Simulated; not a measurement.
# ScF3 (ReO3 type): a single-point run

Aim: a sound single-point run of ScF3 (ReO3 type). The structure is shown as the input types it.

Computed with an electronic-structure code (Kohn-Sham DFT, with the functional, basis and potentials that each input names, unless a step's input says otherwise).

**1. Starting point**

The structure is cubic, space group Pm-3m (No. 221). Conventional cell: a = 4.030 Å, b = 4.030 Å, c = 4.030 Å, α = 90.00°, β = 90.00°, γ = 90.00°. Sc (site symmetry m-3m) is surrounded by 6 F at 2.02 Å. Around F (site symmetry 4/mmm) lie 2 Sc at 2.02 Å.

Coordinates:

```cif
data_structure
_symmetry_space_group_name_H-M 'Pm-3m'
_symmetry_Int_Tables_number 221
_cell_length_a 4.0304
_cell_length_b 4.0304
_cell_length_c 4.0304
_cell_angle_alpha 90.000
_cell_angle_beta 90.000
_cell_angle_gamma 90.000
_cell_volume 65.47
loop_
_atom_site_label
_atom_site_type_symbol
_atom_site_symmetry_multiplicity
_atom_site_Wyckoff_symbol
_atom_site_fract_x
_atom_site_fract_y
_atom_site_fract_z
_atom_site_occupancy
Sc1 Sc 1 a 0.00000 0.00000 0.00000 1
F1 F 3 d 0.50000 0.00000 0.00000 1
```

**2. The run**

File input.yaml:

```yaml
crystal:
  lattice:
    - [4.0303714264, 0.0, 0.0]
    - [0.0, 4.0303714264, 0.0]
    - [0.0, 0.0, 4.0303714264]
  atoms:
    - { symbol: Sc, position: [0.0, 0.0, 0.0] }
    - { symbol: F, position: [0.5, 0.0, 0.0] }
    - { symbol: F, position: [0.0, 0.0, 0.5] }
    - { symbol: F, position: [0.0, 0.5, 0.0] }
basis:
  ecutwfc: 500
  ecutrho_ratio: 4
kpoints:
  mp_grid: { grid: [6, 6, 6] }
hamiltonian:
  xc: r2scan
  hubbard: { sites: [{ species: Sc, l: d, u_eff: -5.0 }] }
scf:
  occupations: { method: gaussian, width: 0.05 }
  max_iter: 100
output:
  forces: true
  stress: true
```

Command:

```console
> dft run input.yaml --threads 4 --pin off --max-ram 7168MiB --backend cpu --events-out ev --progress --plain --runs-dir out
```

Q: Will this input give a usable result? If not, why, and what should change?

The run converged and reported no error. That alone doesn't make the input a sound one.

In the input, hamiltonian.hubbard.sites is [{species: Sc, l: d, u_eff: -5.0}]. The U is negative: it rewards fractional occupations of the shell, where a positive U penalises them, and shifts its filled levels up and its empty ones down.

Run again and compare: delete hamiltonian.hubbard.sites.

Of two timed runs behind this (inputs of 4 atoms), the shorter took 0.58 s of wall time and the longer 0.73 s, on 4 threads of AMD EPYC 9R45 (Zen 5). For example: r2SCAN single point, 0.58 s. The hosts were shared, and the program was a development build.
